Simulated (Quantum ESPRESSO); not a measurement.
# MoS2 in Quantum ESPRESSO: settings compared

Aim: see how the results for MoS2 move with the level of theory and the settings. Levels: LDA, PBE, PBEsol. Tasks: phonons.

All numbers are computed with Quantum ESPRESSO 7.5; they aren't measurements. Logs are shortened: lines on timing, memory, paths and dates and some standing lists are left out, and cuts for length are marked.

## (1) The slab as given

The cell holds a slab with vacuum, 3 atoms: a = 3.130 Å, b = 3.130 Å, c = 20.000 Å, α = 90.00°, β = 90.00°, γ = 120.00°.

## (2) Phonons, LDA

Input file pw.in:

```
&CONTROL
  calculation = 'scf'
  prefix = 'pwscf'
  outdir = './tmp'
  pseudo_dir = './pseudo'
  tprnfor = .true.
  tstress = .true.
  disk_io = 'low'
/
&SYSTEM
  ibrav = 0
  celldm(1) = 8
  nat = 3
  ntyp = 2
  ecutwfc = 45
  ecutrho = 360
  nbnd = 20
  occupations = 'smearing'
  smearing = 'fd'
  degauss = 0.00367493
/
&ELECTRONS
  conv_thr = 6d-10
  electron_maxstep = 120
  mixing_beta = 0.5
/
ATOMIC_SPECIES
Mo    95.9500 mo_lda_v1.uspp.F.UPF
S     32.0600 s_lda_v1.4.uspp.F.UPF
CELL_PARAMETERS alat
  0.7393553462598   0.0000000000000   0.0000000000000
 -0.3696776731299   0.6403005122742   0.0000000000000
  0.0000000000000   0.0000000000000   4.7243153115644
ATOMIC_POSITIONS crystal
Mo     0.3333333333    0.6666666667    0.5000000000
S      0.6666666667    0.3333333333    0.5780000000
S      0.6666666667    0.3333333333    0.4220000000
K_POINTS automatic
10 10 1 0 0 0
```

Input file relax.in:

```
&CONTROL
  calculation = 'relax'
  prefix = 'pwscf'
  outdir = './tmp'
  pseudo_dir = './pseudo'
  tprnfor = .true.
  tstress = .true.
  disk_io = 'low'
  nstep = 40
  forc_conv_thr = 0.0001
  etot_conv_thr = 1d-06
/
&SYSTEM
  ibrav = 0
  celldm(1) = 8
  nat = 3
  ntyp = 2
  ecutwfc = 45
  ecutrho = 360
  nbnd = 20
  occupations = 'smearing'
  smearing = 'fd'
  degauss = 0.00367493
/
&ELECTRONS
  conv_thr = 6d-10
  electron_maxstep = 120
  mixing_beta = 0.5
/
&IONS
  ion_dynamics = 'bfgs'
/
ATOMIC_SPECIES
Mo    95.9500 mo_lda_v1.uspp.F.UPF
S     32.0600 s_lda_v1.4.uspp.F.UPF
CELL_PARAMETERS alat
  0.7393553462598   0.0000000000000   0.0000000000000
 -0.3696776731299   0.6403005122742   0.0000000000000
  0.0000000000000   0.0000000000000   4.7243153115644
ATOMIC_POSITIONS crystal
Mo     0.3333333333    0.6666666667    0.5000000000
S      0.6666666667    0.3333333333    0.5780000000
S      0.6666666667    0.3333333333    0.4220000000
K_POINTS automatic
10 10 1 0 0 0
```

Input file scf2.in:

```
&CONTROL
  calculation = 'scf'
  prefix = 'pwscf'
  outdir = './tmp'
  pseudo_dir = './pseudo'
  tprnfor = .true.
  tstress = .true.
  disk_io = 'low'
/
&SYSTEM
  ibrav = 0
  celldm(1) = 8
  nat = 3
  ntyp = 2
  ecutwfc = 45
  ecutrho = 360
  nbnd = 20
  occupations = 'fixed'
/
&ELECTRONS
  conv_thr = 1d-13
  electron_maxstep = 120
  mixing_beta = 0.5
  startingpot = 'file'
  startingwfc = 'file'
/
ATOMIC_SPECIES
Mo    95.9500 mo_lda_v1.uspp.F.UPF
S     32.0600 s_lda_v1.4.uspp.F.UPF
CELL_PARAMETERS alat
  0.7393553462537   0.0000000000000   0.0000000000000
 -0.3696776731268   0.6403005122795   0.0000000000000
  0.0000000000000   0.0000000000000   4.7243153115644
ATOMIC_POSITIONS crystal
Mo     0.3333333333    0.6666666667    0.5000000000
S      0.6666666666    0.3333333334    0.5774719440
S      0.6666666666    0.3333333334    0.4225280560
K_POINTS automatic
10 10 1 0 0 0
```

Input file ph.in:

```
phonons of MoS2
&INPUTPH
  prefix = 'pwscf'
  outdir = './tmp'
  tr2_ph = 1d-18
  fildyn = 'dyn'
  niter_ph = 90
  alpha_mix(1) = 0.7
  epsil = .true.
/
0.0000000000 0.0000000000 0.0000000000
```

Input file dynmat.in:

```
&INPUT
  fildyn = 'dyn'
  asr = 'crystal'
  lperm = .true.
  filout = 'dynmat.disp'
  fileig = 'dynmat.eig'
/
```

Input file dynmat_lo.in:

```
&INPUT
  fildyn = 'dyn'
  asr = 'crystal'
  filout = 'dynmat_lo.disp'
  fileig = 'dynmat_lo.eig'
  q(1) = 0
  q(2) = 0
  q(3) = 1
/
```

Potentials or basis: GBRV 1.5 LDA.

Run with:

```bash
$ OMP_NUM_THREADS=1 pw.x -in pw.in > pw.out
$ OMP_NUM_THREADS=1 pw.x -in relax.in > relax.out
$ OMP_NUM_THREADS=1 pw.x -in scf2.in > scf2.out
$ OMP_NUM_THREADS=1 ph.x -in ph.in > ph.out
$ OMP_NUM_THREADS=1 dynmat.x -in dynmat.in > dynmat.out
$ OMP_NUM_THREADS=1 dynmat.x -in dynmat_lo.in > dynmat_lo.out
```

pw.out:

```text
This program is part of the open-source Quantum ESPRESSO suite
     for quantum simulation of materials; please cite
[... 9 lines left out ...]
     --------------------
     sticks:   dense  smooth     PW     G-vecs:    dense   smooth      PW
     Sum         859     433    121               131959    46901    7577

     Using Slab Decomposition

     bravais-lattice index     =            0
     lattice parameter (alat)  =       8.0000  a.u.
     unit-cell volume          =    1145.1066 (a.u.)^3
     number of atoms/cell      =            3
     number of atomic types    =            2
     number of electrons       =        26.00
     number of Kohn-Sham states=           20
     kinetic-energy cutoff     =      45.0000  Ry
     charge density cutoff     =     360.0000  Ry
     scf convergence threshold =      6.0E-10
     mixing beta               =       0.5000
     number of iterations used =            8  plain     mixing
     Exchange-correlation=  SLA  PZ   NOGX NOGC
                           (   1   1   0   0   0   0   0)

     celldm(1)=   8.000000  celldm(2)=   0.000000  celldm(3)=   0.000000
     celldm(4)=   0.000000  celldm(5)=   0.000000  celldm(6)=   0.000000

     crystal axes: (cart. coord. in units of alat)
               a(1) = (   0.739355   0.000000   0.000000 )
               a(2) = (  -0.369678   0.640301   0.000000 )
               a(3) = (   0.000000   0.000000   4.724315 )

     reciprocal axes: (cart. coord. in units 2 pi/alat)
               b(1) = (  1.352530  0.780883 -0.000000 )
               b(2) = (  0.000000  1.561767  0.000000 )
               b(3) = (  0.000000 -0.000000  0.211671 )

     PseudoPot. # 1 for Mo read from file:
     mo_lda_v1.uspp.F.UPF
     Pseudo is Ultrasoft + core correction, Zval = 14.0
     Generated by new atomic code, or converted to UPF format
     Using radial grid of  889 points,  6 beta functions with:
                l(1) =   0
                l(2) =   0
                l(3) =   1
                l(4) =   1
                l(5) =   2
                l(6) =   2
     Q(r) pseudized with  6 coefficients,  rinner =    1.000   1.000   1.000
                                                       1.000   1.000

     PseudoPot. # 2 for S  read from file:
     s_lda_v1.4.uspp.F.UPF
     Pseudo is Ultrasoft + core correction, Zval =  6.0
     Generated by new atomic code, or converted to UPF format
     Using radial grid of  907 points,  6 beta functions with:
                l(1) =   0
                l(2) =   0
                l(3) =   1
                l(4) =   1
                l(5) =   2
                l(6) =   2
     Q(r) pseudized with  8 coefficients,  rinner =    1.300   1.300   1.300
                                                       1.300   1.300

     atomic species   valence    mass     pseudopotential
     Mo               14.00    95.95000     Mo( 1.00)
     S                 6.00    32.06000     S ( 1.00)

     12 Sym. Ops. (no inversion) found

   Cartesian axes

     site n.     atom                  positions (alat units)
         1        Mo     tau(   1) = (  -0.0000000   0.4268670   2.3621577  )
         2        S      tau(   2) = (   0.3696777   0.2134335   2.7306543  )
         3        S      tau(   3) = (   0.3696777   0.2134335   1.9936611  )

     number of k points=    14  Fermi-Dirac smearing, width (Ry)=  0.0037
                       cart. coord. in units 2pi/alat
        k(    1) = (   0.0000000   0.0000000   0.0000000), wk =   0.0200000
        k(    2) = (   0.0000000   0.1561767   0.0000000), wk =   0.1200000
        k(    3) = (   0.0000000   0.3123533   0.0000000), wk =   0.1200000
        k(    4) = (   0.0000000   0.4685300   0.0000000), wk =   0.1200000
        k(    5) = (   0.0000000   0.6247067   0.0000000), wk =   0.1200000
        k(    6) = (   0.0000000  -0.7808833   0.0000000), wk =   0.0600000
        k(    7) = (   0.1352530   0.2342650   0.0000000), wk =   0.1200000
        k(    8) = (   0.1352530   0.3904417   0.0000000), wk =   0.2400000
        k(    9) = (   0.1352530   0.5466183   0.0000000), wk =   0.2400000
        k(   10) = (   0.1352530   0.7027950   0.0000000), wk =   0.2400000
        k(   11) = (   0.2705059   0.4685300   0.0000000), wk =   0.1200000
        k(   12) = (   0.2705059   0.6247067   0.0000000), wk =   0.2400000
        k(   13) = (   0.2705059   0.7808833   0.0000000), wk =   0.1200000
        k(   14) = (   0.4057589   0.7027950   0.0000000), wk =   0.1200000

     Dense  grid:   131959 G-vectors     FFT dimensions: (  36,  36, 240)

     Smooth grid:    46901 G-vectors     FFT dimensions: (  25,  25, 162)

     Initial potential from superposition of free atoms

     starting charge      25.9991, renormalised to      26.0000

     negative rho (up, down):  1.015E-03 0.000E+00
     Starting wfcs are   21 randomized atomic wfcs

     Self-consistent Calculation

     iteration #  1     ecut=    45.00 Ry     beta= 0.50
     Davidson diagonalization with overlap
     ethr =  1.00E-02,  avg # of iterations =  5.7

     Threshold (ethr) on eigenvalues was too large:
     Diagonalizing with lowered threshold

     Davidson diagonalization with overlap
     ethr =  4.08E-04,  avg # of iterations =  5.9

     negative rho (up, down):  1.026E-03 0.000E+00
[... 28 lines left out ...]
     total energy              =    -187.88890354 Ry
     estimated scf accuracy    <       0.00069811 Ry

     iteration #  5     ecut=    45.00 Ry     beta= 0.50
     Davidson diagonalization with overlap
     c_bands:  1 eigenvalues not converged
     c_bands:  1 eigenvalues not converged
     ethr =  2.69E-06,  avg # of iterations = 11.6

     negative rho (up, down):  1.036E-03 0.000E+00

     total energy              =    -187.88912623 Ry
     estimated scf accuracy    <       0.00003776 Ry
[... 37 lines left out ...]
     iteration # 10     ecut=    45.00 Ry     beta= 0.50
     Davidson diagonalization with overlap
     ethr =  6.94E-12,  avg # of iterations =  2.5

     negative rho (up, down):  1.037E-03 0.000E+00

     End of self-consistent calculation

          k = 0.0000 0.0000 0.0000 (  5889 PWs)   bands (ev):

   -61.6891 -35.9311 -35.6503 -35.6503 -15.2519 -13.8850  -6.8228  -3.6398
    -3.6398  -2.9256  -2.4757  -2.4757  -1.1513   1.8810   1.8810   2.1523
     2.1523   4.3936   4.6440   5.0555
[... 21 lines left out ...]
   -61.6461 -36.0564 -35.8479 -35.7438 -13.4455 -13.1667  -6.7627  -5.7538
    -5.0667  -4.1071  -2.8642  -2.0286  -1.9279   1.3352   1.6188   2.7486
     3.3905   5.8545   6.6188   6.8484

          k = 0.0000-0.7809 0.0000 (  5860 PWs)   bands (ev):

   -61.6415 -36.0978 -35.8391 -35.7535 -13.1893 -13.0727  -7.0035  -5.9981
    -5.1963  -4.2293  -2.9590  -1.8807  -1.6793   1.3974   1.8926   2.8929
     3.4610   5.1001   6.7640   7.2337

          k = 0.1353 0.2343 0.0000 (  5863 PWs)   bands (ev):
[... 43 lines left out ...]
   -61.6364 -36.0061 -35.9075 -35.8293 -12.9368 -12.9142  -6.5681  -6.0242
    -4.9559  -4.5020  -4.0905  -3.0916  -1.1608   0.9386   2.0278   2.5457
     4.0367   6.1511   6.8147   8.3048

     the Fermi energy is    -0.1214 ev

!    total energy              =    -187.88914553 Ry
     estimated scf accuracy    <          1.6E-10 Ry
     smearing contrib. (-TS)   =      -0.00000000 Ry
     internal energy E=F+TS    =    -187.88914553 Ry

     The total energy is F=E-TS. E is the sum of the following terms:
     one-electron contribution =   -1152.73873949 Ry
     hartree contribution      =     576.75873255 Ry
     xc contribution           =     -36.14071511 Ry
     ewald contribution        =     424.23157652 Ry

     convergence has been achieved in  10 iterations

     negative rho (up, down):  1.037E-03 0.000E+00

     Forces acting on atoms (cartesian axes, Ry/au):

     atom    1 type  1   force =     0.00000000    0.00000000    0.00000000
     atom    2 type  2   force =     0.00000000   -0.00000000   -0.00808065
     atom    3 type  2   force =     0.00000000    0.00000000    0.00808065

     Total force =     0.011428     Total SCF correction =     0.000037

     Computing stress (Cartesian axis) and pressure

     negative rho (up, down):  1.037E-03 0.000E+00
          total   stress  (Ry/bohr**3)                   (kbar)     P=       -5.94
  -0.00003811  -0.00000000   0.00000000           -5.61       -0.00        0.00
  -0.00000000  -0.00003811   0.00000000           -0.00       -5.61        0.00
   0.00000000  -0.00000000  -0.00004482            0.00       -0.00       -6.59

=------------------------------------------------------------------------------=
   JOB DONE.
=------------------------------------------------------------------------------=
```

Wall time 18 min (1 thread of AMD EPYC 7R43 (Zen 3), shared host); peak memory 0.54 GiB.

Results:

| Quantity | Value |
| --- | --- |
| Free energy | -2556.3643 eV |
| Band gap on the k mesh | 2.03 eV, indirect (least direct gap 2.09 eV) |
| Electronic dielectric tensor (diagonal) | 5.22, 5.22, 1.34 |
| Born charges (mean of the diagonal) | Mo -0.81; S +0.41 e |
| Highest phonon frequency at Γ, LO-TO splitting left out | 477 cm⁻¹ |
| Static dielectric tensor (diagonal) | 5.29, 5.29, 1.34 |

Stress tensor (GPa, compression positive):
```
-0.35  0.00  0.00
 0.00 -0.35  0.00
 0.00  0.00 -0.05
```

Step by step:
```csv
step,energy change (eV),largest force (eV/Å),pressure (GPa)
1,0.0000,0.2078,-0.59
2,-0.0014,0.1242,-0.45
3,-0.0022,0.0313,-0.30
4,-0.0022,0.0002,-0.25
5,-0.0022,0.0001,-0.25
```

Final structure:
```
Mo S
1.0
     3.13000    0.00000    0.00000
    -1.56500    2.71066    0.00000
     0.00000    0.00000   20.00000
Mo S
1 2
Direct
  0.33333 0.66667 0.50000
  0.66667 0.33333 0.57747
  0.66667 0.33333 0.42253
```

Levels at points of the mesh, in eV from the valence-band top:
| k point | band 10 | band 11 | band 12 | band 13 | band 14 | band 15 | band 16 | band 17 |
| --- | --- | --- | --- | --- | --- | --- | --- | --- |
| (0.00, 0.00, 0.00) | -1.79 | -1.41 | -1.41 | 0.00 | 3.00 | 3.00 | 3.30 | 3.30 |
| (0.00, -0.50, 0.00) | -3.17 | -1.82 | -0.80 | -0.57 | 2.50 | 3.01 | 4.03 | 4.62 |

Phonon frequencies in cm⁻¹ (negative: imaginary):
| q point | frequencies |
| --- | --- |
| (0.000, 0.000, 0.000) | -12 -8 -8 289 289 391 391 411 477 |

Electronic dielectric tensor:
```
5.22 0.00 0.00
0.00 5.22 0.00
0.00 0.00 1.34
```

Born effective charge tensors (e):
atom 1, Mo
```
-1.16  0.00  0.00
 0.00 -1.16  0.00
 0.00  0.00 -0.12
```
atom 2, S
```
0.58 0.00 0.00
0.00 0.58 0.00
0.00 0.00 0.06
```
atom 3, S
```
0.58 0.00 0.00
0.00 0.58 0.00
0.00 0.00 0.06
```

Optical modes at Γ, degenerate ones joined, polar ones without the macroscopic field:
```tsv
cm⁻¹	components	symmetry	active in	IR intensity, summed ((D/Å)²/amu)
289	2	E''	Raman	0.00
391	2	E'	IR and Raman	1.61
411	1	A'1	Raman	0.00
477	1	A''2	IR	0.01
```

Static dielectric tensor, electrons and zone-centre modes:
```
5.29 0.00 0.00
0.00 5.29 0.00
0.00 0.00 1.34
```

Caveat: the mesh is thin for the dielectric tensor, Born charges and intensities, which usually come out too large; on a mesh that holds Γ this program's dielectric tensor can be off by some percent beyond the error of the mesh. LDA gaps usually lie below the measured ones, often by a third to a half.

## (3) Phonons, PBE

pw.in, as its differences from that of step 2:

```diff
@@ -27,4 +27,4 @@
 ATOMIC_SPECIES
-Mo    95.9500 mo_lda_v1.uspp.F.UPF
-S     32.0600 s_lda_v1.4.uspp.F.UPF
+Mo    95.9500 mo_pbe_v1.uspp.F.UPF
+S     32.0600 s_pbe_v1.4.uspp.F.UPF
 CELL_PARAMETERS alat
```

relax.in, as its differences from that of step 2:

```diff
@@ -33,4 +33,4 @@
 ATOMIC_SPECIES
-Mo    95.9500 mo_lda_v1.uspp.F.UPF
-S     32.0600 s_lda_v1.4.uspp.F.UPF
+Mo    95.9500 mo_pbe_v1.uspp.F.UPF
+S     32.0600 s_pbe_v1.4.uspp.F.UPF
 CELL_PARAMETERS alat
```

scf2.in, as its differences from that of step 2:

```diff
@@ -27,4 +27,4 @@
 ATOMIC_SPECIES
-Mo    95.9500 mo_lda_v1.uspp.F.UPF
-S     32.0600 s_lda_v1.4.uspp.F.UPF
+Mo    95.9500 mo_pbe_v1.uspp.F.UPF
+S     32.0600 s_pbe_v1.4.uspp.F.UPF
 CELL_PARAMETERS alat
@@ -35,4 +35,4 @@
 Mo     0.3333333333    0.6666666667    0.5000000000
-S      0.6666666666    0.3333333334    0.5774719440
-S      0.6666666666    0.3333333334    0.4225280560
+S      0.6666666666    0.3333333334    0.5790181814
+S      0.6666666666    0.3333333334    0.4209818186
 K_POINTS automatic
```

ph.in is that of step 2.

dynmat.in is that of step 2.

dynmat_lo.in is that of step 2.

Potentials or basis: GBRV 1.5 PBE.

Run with:

```bash
$ OMP_NUM_THREADS=1 pw.x -in pw.in > pw.out
$ OMP_NUM_THREADS=1 pw.x -in relax.in > relax.out
$ OMP_NUM_THREADS=1 pw.x -in scf2.in > scf2.out
$ OMP_NUM_THREADS=1 ph.x -in ph.in > ph.out
$ OMP_NUM_THREADS=1 dynmat.x -in dynmat.in > dynmat.out
$ OMP_NUM_THREADS=1 dynmat.x -in dynmat_lo.in > dynmat_lo.out
```

pw.out:

```text
This program is part of the open-source Quantum ESPRESSO suite
     for quantum simulation of materials; please cite
         "P. Giannozzi et al., J. Phys.:Condens. Matter 21 395502 (2009);
         "P. Giannozzi et al., J. Phys.:Condens. Matter 29 465901 (2017);
         "P. Giannozzi et al., J. Chem. Phys. 152 154105 (2020);
     in publications or presentations arising from this work. More details at

     Message from routine setup:
     using ibrav=0 with symmetry is DISCOURAGED, use correct ibrav instead

     G-vector sticks info
     --------------------
     sticks:   dense  smooth     PW     G-vecs:    dense   smooth      PW
     Sum         859     433    121               131959    46901    7577

     Using Slab Decomposition

     bravais-lattice index     =            0
     lattice parameter (alat)  =       8.0000  a.u.
     unit-cell volume          =    1145.1066 (a.u.)^3
     number of atoms/cell      =            3
     number of atomic types    =            2
     number of electrons       =        26.00
[... 269 lines left out ...]
    -4.7155  -4.3048  -3.8597  -2.8978  -0.9130   1.1845   2.3109   2.7836
     4.2916   6.4817   7.1458   8.6442

     the Fermi energy is     0.1317 ev

!    total energy              =    -187.72954195 Ry
     estimated scf accuracy    <          1.3E-10 Ry
     smearing contrib. (-TS)   =      -0.00000000 Ry
     internal energy E=F+TS    =    -187.72954195 Ry

     The total energy is F=E-TS. E is the sum of the following terms:
     one-electron contribution =   -1152.36931750 Ry
     hartree contribution      =     576.76423364 Ry
     xc contribution           =     -36.35603461 Ry
     ewald contribution        =     424.23157652 Ry

     convergence has been achieved in  10 iterations

     negative rho (up, down):  9.780E-04 0.000E+00

     Forces acting on atoms (cartesian axes, Ry/au):

     atom    1 type  1   force =    -0.00000000   -0.00000000    0.00000000
     atom    2 type  2   force =    -0.00000000   -0.00000000    0.01530857
     atom    3 type  2   force =     0.00000000    0.00000000   -0.01530857

     Total force =     0.021650     Total SCF correction =     0.000020

     Computing stress (Cartesian axis) and pressure

     negative rho (up, down):  9.780E-04 0.000E+00
          total   stress  (Ry/bohr**3)                   (kbar)     P=       15.97
   0.00012496  -0.00000000   0.00000000           18.38       -0.00        0.00
   0.00000000   0.00012496   0.00000000            0.00       18.38        0.00
   0.00000000   0.00000000   0.00007574            0.00        0.00       11.14

=------------------------------------------------------------------------------=
   JOB DONE.
=------------------------------------------------------------------------------=
```

Wall time 21 min (1 thread of AMD EPYC 7R43 (Zen 3), shared host); peak memory 0.54 GiB.

Results:

| Property | Result |
| --- | --- |
| Free energy | -2554.1985 eV |
| Band gap on the k mesh | 2.06 eV, indirect (least direct gap 2.11 eV) |
| Electronic dielectric tensor (diagonal) | 5.25, 5.25, 1.35 |
| Born charges (mean of the diagonal) | Mo -0.73; S +0.37 e |
| Highest phonon frequency at Γ, LO-TO splitting left out | 466 cm⁻¹ |
| Static dielectric tensor (diagonal) | 5.30, 5.30, 1.35 |

Step by step:
```
step  energy change (eV)  largest force (eV/Å)  pressure (GPa)
   1              0.0000                0.3936            1.60
   2             -0.0051                0.2343            1.33
   3             -0.0077                0.0633            1.04
   4             -0.0079                0.0010            0.94
   5             -0.0079                0.0000            0.94
```

Final structure:
```
Mo S
1.0
     3.13000    0.00000    0.00000
    -1.56500    2.71066    0.00000
     0.00000    0.00000   20.00000
Mo S
1 2
Direct
  0.33333 0.66667 0.50000
  0.66667 0.33333 0.57902
  0.66667 0.33333 0.42098
```

Phonon frequencies in cm⁻¹ (negative: imaginary):
| q point | frequencies |
| --- | --- |
| (0.000, 0.000, 0.000) | 5 5 6 281 281 381 381 399 466 |

Electronic dielectric tensor:
```
5.25 0.00 0.00
0.00 5.25 0.00
0.00 0.00 1.35
```

Born effective charge tensors (e):
atom 1, Mo
```
-1.06  0.00  0.00
 0.00 -1.06  0.00
 0.00  0.00 -0.09
```
atom 2, S
```
0.53 0.00 0.00
0.00 0.53 0.00
0.00 0.00 0.04
```
atom 3, S
```
0.53 0.00 0.00
0.00 0.53 0.00
0.00 0.00 0.04
```

Optical modes at Γ, degenerate ones joined, polar ones without the macroscopic field:
```csv
cm⁻¹,components,symmetry,active in,"IR intensity, summed ((D/Å)²/amu)"
281,2,E'',Raman,0.00
381,2,E',IR and Raman,1.34
399,1,A'1,Raman,0.00
466,1,A''2,IR,0.00
```

Static dielectric tensor, electrons and zone-centre modes:
```
5.30 0.00 0.00
0.00 5.30 0.00
0.00 0.00 1.35
```

Caveat: the mesh is thin for the dielectric tensor, Born charges and intensities, which usually come out too large; on a mesh that holds Γ this program's dielectric tensor can be off by some percent beyond the error of the mesh.

(Continued in part 2 of 2.)
